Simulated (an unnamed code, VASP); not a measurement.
# Nb2C: VASP beside the unnamed code

```
Nb C
1.0
     3.16139    0.00000    0.00000
    -1.58070    2.68416    0.00000
     0.00000    0.00000   30.00000
Nb C
2 1
Cartesian
  0.0000 1.7964 16.1775
  1.5807 0.8878 13.8225
  0.0000 0.0000 15.0000
```

Change from the starting cell: strain along x +0.020, atoms relaxed.

Alike in both runs: functional PBE; dispersion D3(BJ); k mesh 15 × 15 × 1; occupations gaussian, width 0.1 eV; no spin polarisation.

The unnamed code relaxed the structure, and its values are those at the end. VASP's run is a single point on that final structure, the one shown.

|  | VASP | unnamed code |
| --- | --- | --- |
| version | VASP 6.6.1 | unnamed code |
| potentials or method | VASP PAW PBE potentials, release 64 (Nb_sv, C) | scalar-relativistic, plane waves, PAW |
| plane-wave cutoff (eV) | 520 | 420 |
| valence electrons in the cell | 30 | 30 |

|  | VASP | unnamed code | unnamed code less VASP |
| --- | --- | --- | --- |
| gap on the k mesh at the Fermi level (eV) | none | none | - |
| rms of the force components (eV/Å) | 0.013 | 0.003 | -0.0093 |
| work function, face that differs most (eV) | 4.53 | 4.53 | +0.002 |

A gap of «none» marks a metal or a gap that the smearing closes. The functional is the same, so the differences come from potentials, cutoffs and numerics. The unnamed code warned: «stress_scf_threshold_loose».
